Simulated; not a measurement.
An input:

```yaml
crystal:
  lattice:
    - [-3.1459573365, 3.1486014823, 1.7009359811]
    - [3.1486014823, -3.1459573365, 1.7009359811]
    - [3.1454919724, 3.1454919724, -1.6960891173]
  atoms:
    - { symbol: Sn, position: [7.0563e-06, 0.9999929437, 0.0] }
    - { symbol: Sn, position: [0.7499929437, 0.2500070563, 0.5] }
hamiltonian:
  xc: blyp
  pseudopotentials:
    kind: paw
    paw:
      Sn: "pseudopotentials/Sn.paw"
basis:
  ecutwfc: 420
  fft_grid_basis: typed
kpoints:
  mp_grid: { grid: [18, 18, 12], shift: [0, 0, 0] }
magnetization:
  spin_polarized: false
scf:
  occupations: { method: fermi_dirac, width: 0.1 }
output:
  stress: true
```

and its output:

```
Engine: dft, aarch64-unknown-linux-gnu
Pseudopotentials: kind: paw
Pseudopotential: Sn, paw, valence charge 14, recommended cutoff 420 eV (normal) 
Functional definition: BLYP
  parameter beta = 0.0042
  parameter a = 0.04918
  parameter b = 0.132
  parameter c = 0.2533
  parameter d = 0.349
  exchange = b88_x(beta = beta)
  correlation = lyp_c(a = a, b = b, c = c, d = d)
Crystal: 2 atoms, lattice volume = 67.384 Å³
Basis set: ecut = 420 eV, 1293 PW (Γ), exchange–correlation on 64×64×64 points (8 copies of the dense FFT grid, shifted against one another)
Bands: 18, of which v1, the nominal top of the filled ones, is band 14 counted from 1 (13 counted from 0)
Symmetry: 4 space group operations
Space group: C2/c (ITA 15), of the structure as read, at distance tolerance 4.1e-5 Å
k-points: 1037 of 3888
Non-local potential: Sn, projectors of the file, l = 0: 2, l = 1: 2, l = 2: 2, l = 3: 2
PAW form: soft (Blöchl's): semilocal exchange-correlation on the pseudo side does not see the compensation charge
PAW frozen core: Sn, regenerated for the run's functional, and the local potential with it (the file was generated under x = pbe(κ = 0.804, μ = 0.2195149727645171), c = pbe(β = 0.06672455060314922))
PAW one-centre angular grid: Sn, 590 points (default); XC on 64 Gauss nodes
Initial density: superposition of atomic densities (neutral atoms: chi_scale 0, normalization atom), corrected by the library's trained network
Initial wavefunctions: pseudopotential atomic-orbital guess
Functional: x = b88, c = lyp
SCF iter   1: F=—  HF=-12080.902851 eV  |F-HF|=—  |Δ(HF+E_count)|=         —  Δρ=5.69e-3  dr2=2.19e-2  ethr=1.77e-3  ⟨swp⟩=5.7  Hψ=93654  notcnv=0
SCF iter   2: F=—  HF=-12080.899036 eV  |F-HF|=—  |Δ(HF+E_count)|=   3.81e-3  Δρ=3.75e-3  dr2=1.09e-2  ethr=7.82e-5  ⟨swp⟩=1.4  Hψ=27644  notcnv=0
SCF iter   3: F=—  HF=-12080.897715 eV  |F-HF|=—  |Δ(HF+E_count)|=   1.32e-3  Δρ=1.22e-3  dr2=8.85e-4  ethr=3.89e-5  ⟨swp⟩=2.1  Hψ=33390  notcnv=0
SCF iter   4: F=—  HF=-12080.897531 eV  |F-HF|=—  |Δ(HF+E_count)|=   1.84e-4  Δρ=2.99e-4  dr2=1.10e-4  ethr=3.16e-6  ⟨swp⟩=2.1  Hψ=33108  notcnv=0
SCF iter   5: F=—  HF=-12080.897580 eV  |F-HF|=—  |Δ(HF+E_count)|=   4.87e-5  Δρ=2.21e-4  dr2=2.12e-5  ethr=3.93e-7  ⟨swp⟩=2.7  Hψ=34060  notcnv=0
SCF iter   6: F=—  HF=-12080.897570 eV  |F-HF|=—  |Δ(HF+E_count)|=   1.05e-5  Δρ=3.74e-5  dr2=9.63e-7  ethr=7.55e-8  ⟨swp⟩=2.0  Hψ=33202  notcnv=0
SCF iter   7: F=-12080.897570 eV  HF=-12080.897570 eV  |F-HF|=8.96e-9  |Δ(HF+E_count)|=   4.51e-7  Δρ=3.34e-6  dr2=8.45e-9  ethr=3.57e-10  ⟨swp⟩=3.7  Hψ=78103  notcnv=0
SCF 1 converged in 7 iterations: F = -12080.897570 eV  dr2 = 8.45e-9
SCF converged after 7 iterations
Free energy (F): -12080.897570 eV
Harris-Foulkes:  -12080.897570 eV  (|F-HF|=8.96e-9)
Internal energy: -12080.853636 eV  (E = F + TS)
E sigma→0 (E₀):  -12080.875603 eV
Entropy (-TS):   -0.043934 eV (-21.967 meV/atom)
Fermi energy:    8.220352 eV
--- Per-component energies (eV) ---
  E_band       = -228.449682
  E_kinetic    = 371.097874
  E_local      = -1996.652756  (includes V_loc(G=0)·N_el)
  E_nonlocal   = -66.610212
  E_hartree    = 1175.074216
  E_xc         = -759.149919
  E_vxc        = -186.839648  (∫ρ·V_xc dr)
  E_paw        = -8306.721188  (= ΣΔE_a)
  E_vpaw       = -699.592964  (= ΣTr[D̂ρ^β])
  E_aug_tail   = -0.000001  (compensation charges beyond the density's cutoff)
  E_ewald      = -2497.639096
  E_core_change = -0.252554  (= ΣΔE_core)
  E_smearing   = -0.043934  (= −TS)
  E_closure    = -0.000000  (closes the sum)
  Σ components = -12080.897570   (vs F -12080.897570, Δ=0.00e0)
--- Stress (GPa, compression-positive) ---
       -2.247217       0.000798      -0.012674
        0.000798      -2.247217      -0.012674
       -0.012674      -0.012674      -2.107330
  P = ⅓ Tr σ = -2.2006 GPa (-22.006 kbar)
```

Timing: the BLYP equation of state behind this (2 atoms in its input) took 30 s (wall time) on 4 threads (processor not recorded). The program was a development build.
